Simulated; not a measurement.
The calculation used DFT PBE, scalar-relativistic, plane waves, PAW. Settings: cutoff 420 eV, Γ-centred meshes spaced at most about 0.3 Å⁻¹, and about 0.25 Å⁻¹ or finer for metals (2π included), Gaussian smearing. No spin polarisation.

Each guess is relaxed in cell and atoms at zero pressure, on a coarse mesh first where it starts far from rest and then on a converged one. The steps can't lower the symmetry of the start, but it can rise. Energies are static (0 K, no zero-point motion).

Two unrelaxed guesses for Y3NbO2:

A.

```
CELL_PARAMETERS angstrom
5.57959 0.00000 0.00000
-2.78979 4.83206 0.00000
0.00000 0.00000 3.77820
ATOMIC_POSITIONS crystal
Y 0.50000 0.00000 0.50000
Y 0.00000 0.50000 0.50000
Y 0.50000 0.50000 0.50000
Nb 0.00000 0.00000 0.00000
O 0.33333 0.66667 0.00000
O 0.66667 0.33333 0.00000
```

B.

```
CELL_PARAMETERS angstrom
3.60791 0.00000 0.00000
0.00000 3.60791 0.00000
0.00000 0.00000 7.94830
ATOMIC_POSITIONS crystal
Y 0.50000 0.50000 0.00000
Y 0.00000 0.50000 0.37863
Y 0.50000 0.00000 0.62137
Nb 0.00000 0.00000 0.00000
O 0.00000 0.50000 0.73761
O 0.50000 0.00000 0.26239
```

**Question.** Which guess leads to the lower structure, and by how much?

**Answer.** A ends lower, by 0.65 eV/atom. A: P6/mmm at 17.0 Å³/atom → P6/mmm at 18.3 Å³/atom; B: P-4m2 at 17.2 Å³/atom → P-4m2 at 19.5 Å³/atom. Counting O atoms around Nb and Y (those within 1.25 times the shortest such distance or 1.15 times the sum of covalent radii, 1.27 where that leaves under three; the shortest distance is added where it exceeds 1.18 times the sum of covalent radii), the end of A has Y 4, Nb 6 from 3.8 Å and the end of B has Y 4, Nb 4. End of A. Conventional cell: a = 6.552 Å, c = 2.947 Å. Around Y lie 4 O at 2.40 Å, 2 Y at 2.95 Å, 4 Y at 3.28 Å and 4 Nb at 3.59 Å; Nb has 2 Nb at 2.95 Å and 12 Y at 3.59 Å; O has 6 Y at 2.40 Å and 2 O at 2.95 Å. End of B. Conventional cell: a = 3.795 Å, c = 8.143 Å. Around Y on a site of symmetry -4m2 lie 4 O at 2.44 Å, 4 Nb at 2.68 Å, 4 Y at 3.41 Å and 4 Y at 3.79 Å; Nb is surrounded by 4 O at 2.44 Å, 4 Y at 2.68 Å and 4 Y at 3.41 Å; O is surrounded by 2 Nb at 2.44 Å, 2 Y at 2.44 Å and 4 Y at 2.98 Å; 1 more site not described.

Ends held by symmetry can be saddle points. Neither end is the lowest form computed: that has space group P-3m1 (No. 164) and lies 86 meV/atom below the better end. A magnetic state wasn't ruled out in cells without spin, among them P6/mmm, P-4m2.

Some types were kept out of the candidates beforehand, so the set may lack a known form.
